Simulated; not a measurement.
Relaxed free-standing sheet of PbI₂:

```xyz
3
Lattice="4.5519 0.0000 0.0000 -2.2760 3.9421 0.0000 0.0000 0.0000 33.5728" Properties=species:S:1:pos:R:3 pbc="T T F"
I     0.0000    0.0000   14.8818
Pb    2.2760    1.3140   16.7864
I     0.0000    2.6281   18.6910
```

Method: DFT PBE+D3(BJ), scalar-relativistic, plane waves, PAW. Cutoff 420 eV; k points 6×6×1 on the computed 3-atom cell (Γ-centred); Gaussian smearing, width 0.02 eV; no spin polarisation. The sheet is isolated along c (Coulomb cut-off).

Question: What do its bands look like near the Fermi level?

Answer: Path Γ–M–K–Γ, 16 steps a segment; levels in eV from the Fermi level, bands counted among those of the PAW valence electrons:

```
k (1/Å)  point  band 22  band 23  band 24  band 25  band 26  band 27
  0.000      Γ    -1.81    -1.81    -1.65     1.30     2.22     2.22
  0.050           -1.83    -1.80    -1.59     1.34     2.21     2.23
  0.100           -1.91    -1.79    -1.49     1.43     2.18     2.26
  0.149           -2.02    -1.79    -1.40     1.56     2.16     2.30
  0.199           -2.15    -1.79    -1.33     1.69     2.18     2.36
  0.249           -2.24    -1.79    -1.30     1.76     2.27     2.42
  0.299           -2.27    -1.81    -1.31     1.80     2.42     2.48
  0.349           -2.26    -1.82    -1.35     1.83     2.55     2.58
  0.399           -2.24    -1.84    -1.42     1.86     2.60     2.71
  0.448           -2.22    -1.86    -1.50     1.89     2.65     2.81
  0.498           -2.20    -1.88    -1.59     1.92     2.69     2.86
  0.548           -2.19    -1.90    -1.68     1.94     2.72     2.89
  0.598           -2.18    -1.92    -1.76     1.96     2.74     2.90
  0.647           -2.18    -1.94    -1.82     1.97     2.76     2.89
  0.697           -2.19    -1.95    -1.86     1.98     2.77     2.88
  0.747           -2.21    -1.95    -1.88     1.98     2.77     2.88
  0.797      M    -2.21    -1.96    -1.88     1.98     2.77     2.88
  0.826           -2.21    -1.96    -1.87     1.99     2.77     2.88
  0.854           -2.21    -1.98    -1.85     2.02     2.76     2.88
  0.883           -2.21    -2.01    -1.81     2.07     2.74     2.89
  0.912           -2.20    -2.04    -1.76     2.13     2.71     2.90
  0.941           -2.20    -2.08    -1.71     2.19     2.68     2.92
  0.970           -2.20    -2.13    -1.66     2.27     2.65     2.94
  0.998           -2.19    -2.17    -1.61     2.34     2.63     2.96
  1.027           -2.21    -2.19    -1.57     2.41     2.60     3.00
  1.056           -2.23    -2.19    -1.54     2.47     2.58     3.03
  1.085           -2.26    -2.18    -1.52     2.51     2.56     3.08
  1.113           -2.27    -2.19    -1.50     2.55     2.55     3.12
  1.142           -2.27    -2.19    -1.49     2.55     2.57     3.17
  1.171           -2.27    -2.19    -1.48     2.55     2.58     3.20
  1.200           -2.26    -2.20    -1.48     2.55     2.58     3.23
  1.228           -2.25    -2.22    -1.48     2.56     2.58     3.24
  1.257      K    -2.23    -2.23    -1.48     2.57     2.57     3.25
  1.315           -2.28    -2.19    -1.48     2.54     2.60     3.23
  1.372           -2.33    -2.15    -1.47     2.50     2.62     3.18
  1.430           -2.37    -2.11    -1.45     2.46     2.62     3.12
  1.487           -2.40    -2.08    -1.43     2.43     2.62     3.05
  1.545           -2.40    -2.05    -1.41     2.39     2.58     2.97
  1.602           -2.36    -2.04    -1.38     2.36     2.53     2.90
  1.660           -2.30    -2.04    -1.36     2.32     2.46     2.85
  1.717           -2.21    -2.04    -1.33     2.26     2.37     2.79
  1.775           -2.12    -2.04    -1.31     2.19     2.28     2.73
  1.832           -2.04    -2.02    -1.29     2.09     2.20     2.64
  1.890           -2.02    -1.95    -1.28     1.96     2.15     2.54
  1.947           -1.99    -1.89    -1.30     1.81     2.12     2.43
  2.005           -1.95    -1.84    -1.36     1.64     2.13     2.34
  2.062           -1.90    -1.82    -1.46     1.47     2.17     2.27
  2.120           -1.84    -1.81    -1.58     1.35     2.21     2.23
  2.177      Γ    -1.81    -1.81    -1.65     1.30     2.22     2.22
```

Band gap: 2.59 eV.

Spin-orbit coupling is left out, which matters for the bands of heavy elements.

The PBE+D3(BJ) single point behind this (3 atoms in its input) took 8.4 s of wall time on 8 threads of Intel Xeon Platinum 8488C (Sapphire Rapids). Command: `dft run input.yaml --threads 8 --pin off --max-ram 14336MiB --backend cpu --events-out ev --progress --plain --runs-dir out`. The host was shared, so the time is rough. The program was a development build.
